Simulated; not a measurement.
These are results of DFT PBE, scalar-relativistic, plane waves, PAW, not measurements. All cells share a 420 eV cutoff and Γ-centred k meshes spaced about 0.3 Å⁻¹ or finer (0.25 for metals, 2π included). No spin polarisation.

These are static total energies at zero pressure.

Two forms of TeMo2 were relaxed alike.

A.

```xyz
6
Lattice="4.1874 0.0000 0.0000 0.0000 4.1874 0.0000 0.0000 0.0000 6.7458" Properties=species:S:1:pos:R:3 pbc="T T T"
Te    0.0000    2.0937    4.5353
Te    2.0937    0.0000    2.2105
Mo    0.0000    0.0000    0.0000
Mo    2.0937    2.0937    0.0000
Mo    0.0000    2.0937    1.5779
Mo    2.0937    0.0000    5.1679
```

B.

```xyz
3
Lattice="-1.6305 1.6305 4.9650 1.6305 -1.6305 4.9650 1.6305 1.6305 -4.9650" Properties=species:S:1:pos:R:3 pbc="T T T"
Te    0.0000    0.0000    0.0000
Mo    0.0000    0.0000    3.2648
Mo    0.0000    0.0000    6.6652
```

Problem. Which form is favoured at zero pressure, and by what margin per atom?

Solution. A is lower, by 128 meV/atom. A has the Cu2Sb type, space group P4/nmm (No. 129), 19.7 Å³/atom and no gap on its mesh; B has the MoSi2 (C11b) type, space group I4/mmm (No. 139), 17.6 Å³/atom and no gap. Counting Te atoms around Mo (those within 1.25 times the shortest such distance or 1.15 times the sum of covalent radii; a plus sign parts nearer from farther groups; a slash parts the counts of unlike sites), A has Mo 4/5 and B has Mo 4+1. The lower one is the more open, so pressure narrows the difference. Even the lower one lies +0.28 eV/atom against the reference forms of the elements (uncorrected), so neither is stable at this level. Both come from trial cells of a structure search, whose lowest cell (Pmn2_1, 19.8 Å³/atom) lies 12 meV/atom below the lower of the two.

These runs have no spin–orbit coupling, which can matter for Te. Trial moments fell under 0.15 μB along the way in P4/nmm and I4/mmm; another start might hold them. With atoms moved at random, A (by 12 meV/atom) fell into a lower structure. B had no clear such test and can be a saddle point. Some structure types and database cells were kept out of the candidates from the start, so a known form may be missing.

The preference for A probably reflects how each lattice accommodates large Te beside small, strongly bonding Mo. In A, Mo forms thick slabs with short Mo–Mo contacts, while the Te atoms stay well apart. B is a bcc-like stacking that packs Te into flat square nets with much closer Te–Te contacts and lengthens the shortest Mo–Mo distances. Its shortest Mo–Te contacts are actually shorter than those in A, so stronger Mo–Te bonding is unlikely to explain the 128 meV/atom.

The positive energy against the elements also makes chemical sense. Mo has a nearly half-filled d band and very high cohesion, which dilution with Te sacrifices, and the small electronegativity difference offers little ionic compensation. This fits the known chemistry of the system, whose familiar compounds, MoTe2 and the cluster phase Mo6Te8, are richer in Te.

The denser packing of B makes a pressure-driven reversal of the order plausible, but such a crossing would not by itself show that B resists decomposition into Mo and a Te-richer telluride.

Wall-clock times, where recorded: PBE single point (2 runs, 3 to 6 atoms), 18 to 29 s each on one thread; PBE cell relaxation (3 runs, 3 to 6 atoms), 64 s to 3 min each on 1 to 4 threads; PBE phonon run, 8.6 min on 3 threads. They ran on Arm Neoverse V1. Launch command of the longest: `dft run input.yaml --threads 3 --pin off --max-ram 7680MiB --backend cpu --events-out ev --progress --plain --runs-dir out`. The times give a sense of scale, and aren't a controlled comparison. The hosts were shared with other jobs. The program was a development build.
